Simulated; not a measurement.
Method: DFT PBE, scalar-relativistic, plane waves, PAW. All cells share a 420 eV cutoff and Γ-centred k meshes spaced about 0.3 Å⁻¹ or finer (0.25 for metals, 2π included). No spin polarisation.

These are static total energies at zero pressure.

Compare these two cells of Si2Ge2Ir, each relaxed at this level.

A.

Space group P3_121 (No. 152). a = 6.014 Å, b = 6.014 Å, c = 8.123 Å, α = 90.00°, β = 90.00°, γ = 120.00°
```json
{"atom": "Si", "site": "6c", "symmetry": "1", "x": "0.2371", "y": "0.6759", "z": "0.1193"}
{"atom": "Ge", "site": "6c", "symmetry": "1", "x": "0.2352", "y": "0.2362", "z": "0.2172"}
{"atom": "Ir", "site": "3a", "symmetry": ".2.", "x": "0.4571", "y": "0.0000", "z": "0.3333"}
```

B.

Space group P3_121 (No. 152). a = 5.970 Å, b = 5.970 Å, c = 8.403 Å, α = 90.00°, β = 90.00°, γ = 120.00°
| atom | site | symmetry | x | y | z |
| --- | --- | --- | --- | --- | --- |
| Si | 6c | 1 | 0.2352 | 0.1411 | 0.1704 |
| Ge | 6c | 1 | 0.2236 | 0.5445 | 0.2306 |
| Ir | 3a | .2. | 0.4752 | 0.0000 | 0.3333 |

Question: Which would you expect to be lower, and how large is the difference?

Answer: A is lower, by 47 meV/atom. A has space group P3_121 (No. 152), 17.0 Å³/atom and no gap on its mesh; B has space group P3_121 (No. 152), 17.3 Å³/atom and no gap. The shortest distance is 2.45 Å (Si–Ir) in A and 2.42 Å (Si–Ir) in B. A holds Ge–Ge pairs (shortest 2.58 Å); B holds Si–Si pairs (shortest 2.43 Å) and Ge–Ge pairs (shortest 2.55 Å). In A, around Si lie 2 Ir at 2.45–2.54 Å, 1 Si at 2.59 Å, 1 Ge at 2.59 Å, 2 Ge at 2.76–2.77 Å, 2 Si at 2.91 Å and 1 Ge at 3.21 Å; around Ge lie 2 Ir at 2.55–2.57 Å, 1 Ge at 2.58 Å, 1 Si at 2.59 Å and 2 Si at 2.76–2.77 Å; Ir has 4 Si at 2.45–2.54 Å and 4 Ge at 2.55–2.57 Å. In B, around Si lie 2 Ir at 2.42–2.52 Å, 1 Si at 2.43 Å, 1 Ge at 2.50 Å and 1 Ge at 2.91 Å; Ge has 1 Si at 2.50 Å, 1 Ir at 2.51 Å, 1 Ge at 2.55 Å and 1 Ir at 2.69 Å; Ir has 4 Si at 2.42–2.52 Å, 2 Ge at 2.51 Å and 2 Ge at 2.69 Å. Both come from trial cells of a structure search, whose lowest cell (P4bm, 16.9 Å³/atom) lies 37 meV/atom below the lower of the two.

Spin–orbit coupling, which can matter for Ir, is left out. Trial moments fell under 0.15 μB along the way in P3_121; another start might hold them. Cells relaxed within their symmetry can be saddle points. Some candidate types were left out of the draw beforehand, so a known form may be missing.

Wall times, where recorded: PBE single point (2 runs, 15 atoms), 38 to 39 s each; PBE cell relaxation (3 runs, 10 to 15 atoms), 4.3 to 7.3 min each. They ran on one thread of Intel Xeon Platinum 8375C (Ice Lake). Launch command: `dft run input.yaml --threads 1 --pin off --max-ram 2560MiB --backend cpu --events-out ev --progress --plain --runs-dir out`. Each time covers all that its run computed. The hosts were shared, and the program was a development build.
